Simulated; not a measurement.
# CsI: a single-point run

Wanted: a converged single-point run for CsI, and a check of what comes out. The structure is shown as the input types it. The cell is built on a prototype (NiAs type) and needn't be the phase found in nature.

Program: an electronic-structure code. Level of theory: density functional or hybrid calculation with the settings of its input, plane waves (as first typed). These are calculated values, not measurements.

1 further run of the same task is left out (it didn't finish).

## (1) The starting structure

Symmetry: P6_3/mmc, No. 194, hexagonal system. The conventional cell has a = 5.364 Å, b = 5.364 Å, c = 9.455 Å, α = 90.00°, β = 90.00°, γ = 120.00°. Cs (site symmetry -3m) is surrounded by 6 I at 3.90 Å. I (site symmetry -6m2) is surrounded by 6 Cs at 3.90 Å.

Coordinates:

```cif
data_structure
_symmetry_space_group_name_H-M 'P 1'
_symmetry_Int_Tables_number 1
_cell_length_a 5.3636
_cell_length_b 5.3636
_cell_length_c 9.4548
_cell_angle_alpha 90.000
_cell_angle_beta 90.000
_cell_angle_gamma 120.000
_cell_volume 235.56
loop_
_atom_site_label
_atom_site_type_symbol
_atom_site_fract_x
_atom_site_fract_y
_atom_site_fract_z
_atom_site_occupancy
Cs1 Cs 0.00000 0.00000 0.00000 1
Cs2 Cs 0.00000 0.00000 0.50000 1
I1 I 0.33333 0.66667 0.25000 1
I2 I 0.66667 0.33333 0.75000 1
```

## (2) The calculation

input.yaml reads:

```yaml
crystal:
  lattice:
    - [5.3636333505, 0.0, 0.0]
    - [-2.6818166752, 4.6450427381, 0.0]
    - [0.0, 0.0, 9.4547841825]
  atoms:
    - { symbol: Cs, position: [0.0, 0.0, 0.0] }
    - { symbol: Cs, position: [0.0, 0.0, 0.5] }
    - { symbol: I, position: [0.3333333333, 0.6666666667, 0.25] }
    - { symbol: I, position: [0.6666666667, 0.3333333333, 0.75] }
kpoints:
  mp_grid: { grid: [6, 6, 2] }
hamiltonian:
  xc: pbe
scf:
  occupations: { method: fixed }
  n_extra_bands: 5
  mixing: { beta: 0.005 }
  max_iter: 65
output:
  forces: true
  stress: true
  eigenvalues: true
```

The run is started by

```bash
$ dft run input.yaml --threads 4 --pin off --max-ram 3686MiB --backend cpu --events-out ev --progress --plain --runs-dir out
```

Q: Will this input give a usable result? If not, why, and what should change?

This run ends as converged. Convergence says nothing about whether the input makes sense.

Look at the input: scf.mixing.beta is 0.005. What could go wrong: mixing too weak. Here it converged all the same; such a setting changes the road, not the converged state.

To check: delete scf.mixing.beta (the default then holds).

Of two timed runs behind this (inputs of 4 atoms), the shorter took 8.9 s of wall time and the longer 11 s, on 4 threads of Intel Xeon at 2.5 GHz (Skylake/Cascade Lake). For example: PBE single point, 11 s. The hosts were shared, and the program was a development build.
